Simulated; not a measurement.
Trial structures of GeW3: starts and ends

These are results of DFT PBE, scalar-relativistic, plane waves, PAW, not measurements. All cells share a 420 eV cutoff and Γ-centred k meshes spaced at most about 0.3 Å⁻¹ (about 0.25 or finer for metals, 2π included). No spin polarisation in the final relaxations.

Each guess was relaxed in cell and atoms at zero pressure, within the symmetry of its start. These are static total energies at zero pressure. Coordination counts W atoms around Ge (those within 1.25 times the shortest such distance or 1.15 times the sum of covalent radii, 1.27 where that leaves under three; a plus sign parts nearer from farther groups).

```csv
guess,made from,start group,V start (Å³/atom),end group,V end (Å³/atom),coordination at the end,gap on mesh (eV),E over the lowest end (meV/atom)
1,AlNi3 type,Fm-3m,17.1,Fm-3m (BiF3 (D0_3)),15.8,Ge 8+6,0,93
2,random cell,P4/mmm,21.1,P4/mmm,17.3,Ge 4,0,572
3,GdPt3 type,Pm-3m,16.1,?,?,?,?,?
4,random cell,Im-3m,18.1,Im-3m,18.1,Ge 6,0,1135
5,ScCd3 type,P6_3/mmc,16.6,P6_3/mmc (Ni3Sn (D0_19)),15.8,Ge 12,0,0
```

Guess 3 as it starts:

Space group Pm-3m (No. 221). a = 4.007 Å, b = 4.007 Å, c = 4.007 Å, α = 90.00°, β = 90.00°, γ = 90.00°
```csv
atom,site,symmetry,x,y,z
Ge,1a,m-3m,0.0000,0.0000,0.0000
W,3c,4/mm.m,0.0000,0.5000,0.5000
```

**Question.** Predict the end of this guess and its energy over the lowest end.

**Answer.** It ends in the Cu3Au (L1_2) type, space group Pm-3m (No. 221), with a = 3.983 Å, 15.8 Å³/atom and no gap; its coordination is Ge 12. It lies 139 meV/atom over the lowest end, above guess 1 and below guess 2. Counting W atoms around Ge, this end and the lowest (guess 5) both have Ge 12.

```cif
data_structure
_symmetry_space_group_name_H-M 'P 1'
_symmetry_Int_Tables_number 1
_cell_length_a 3.9830
_cell_length_b 3.9830
_cell_length_c 3.9830
_cell_angle_alpha 90.000
_cell_angle_beta 90.000
_cell_angle_gamma 90.000
_cell_volume 63.19
loop_
_atom_site_label
_atom_site_type_symbol
_atom_site_fract_x
_atom_site_fract_y
_atom_site_fract_z
_atom_site_occupancy
Ge1 Ge 0.00000 0.00000 0.00000 1
W1 W 0.00000 0.50000 0.50000 1
W2 W 0.50000 0.00000 0.50000 1
W3 W 0.50000 0.50000 0.00000 1
```

The zero of energy is the elements' standard structures at the same level; no fitted shifts are applied.

**Question.** Is the lowest end bound against the elements?

**Answer.** No: its formation energy is +0.29 eV/atom. A positive value: parting into the elements would lower its energy.

These runs have no spin–orbit coupling, which can matter for W. Cells relaxed within their symmetry can be saddle points. A lower structure may well exist outside this small set. Some structure types and database cells were kept out of the candidates from the start, so a known form may be missing.

Time and hardware: 5 of the runs behind this (PBE cell relaxation; inputs of 4 to 8 atoms) took 69 s to 9.8 min of wall time each (median 81 s), on one thread of Intel Xeon at 2.5 GHz (Skylake/Cascade Lake). Launch command: `dft run input.yaml --threads 1 --pin off --max-ram 2560MiB --backend cpu --events-out ev --progress --plain --runs-dir out`. The hosts were shared, and the program was a development build.
